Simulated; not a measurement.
A surface is cut from this relaxed crystal of LaS:

```cif
data_structure
_symmetry_space_group_name_H-M 'P 1'
_symmetry_Int_Tables_number 1
_cell_length_a 4.1594
_cell_length_b 4.1594
_cell_length_c 4.1594
_cell_angle_alpha 60.000
_cell_angle_beta 60.000
_cell_angle_gamma 60.000
_cell_volume 50.88
loop_
_atom_site_label
_atom_site_type_symbol
_atom_site_fract_x
_atom_site_fract_y
_atom_site_fract_z
_atom_site_occupancy
La1 La 0.50000 0.50000 0.50000 1
S1 S 0.00000 0.00000 0.00000 1
```

Miller indices refer to the conventional cell of Fm-3m (No. 225), a = 5.882 Å, b = 5.882 Å, c = 5.882 Å, α = 90.00°, β = 90.00°, γ = 90.00°.

Consider the (100) slab of 4 planes, 8.8 Å thick with 15 Å of vacuum as cut; outer planes LaS (top) and LaS (bottom), all atoms relaxed.

These are results of DFT PBE, scalar-relativistic, plane waves, PAW, not measurements. Settings: cutoff 420 eV, Γ-centred mesh 8×8×1 on the computed 8-atom cell, Gaussian smearing of 0.10 eV; no spin polarisation. The cell repeats along c with a dipole correction in the vacuum.

(1) Estimate the surface energy (mean of both faces).

(2) Predict the work function.

(3) The top two planes lie 2.941 Å apart in the bulk. How does relaxation change this?

Slabs this thin can still miss converged surface energies by a few hundredths of a J/m² and work functions by about a tenth of an eV.

Spin-orbit coupling is left out, which matters for the bands of heavy elements. Spin polarisation was left out, and a magnetic state may lie lower. The electron density reaches far into the vacuum, where a semilocal potential decays too fast, so work functions are less certain.

Answers

(1) 0.57 J/m².

(2) 2.13 eV.

(3) The spacing becomes 2.920 Å (-0.7 %), and the top plane rumples by 0.261 Å.

γ = (E_slab − N·E_bulk)/2A = 1.240 eV / (2 × 17.30 Å²) = 35.8 meV/Å² = 0.57 J/m², with N = 8 atoms. The cut crosses 2 bonds a cell (neighbours within 10 % of the shortest distances), so each costs 0.62 eV on this count. The top plane, flat in the bulk, buckles with S 0.26 Å above La: the anion outward, the common sense of rumpling on ionic faces.

Wall-clock times, where recorded: PBE cell relaxation (2 atoms), 8.6 s; PBE single point (2 runs, 2 to 8 atoms), 4.1 to 22 s each; PBE relaxation (8 atoms), 79 s. They ran on 2 threads of Arm Neoverse V1. Launch command: `dft run input.yaml --threads 2 --pin off --max-ram 5632MiB --backend cpu --events-out ev --progress --plain --runs-dir out`. This isn't a like-for-like benchmark. The hosts were shared, so the times are rough. The program was a development build.
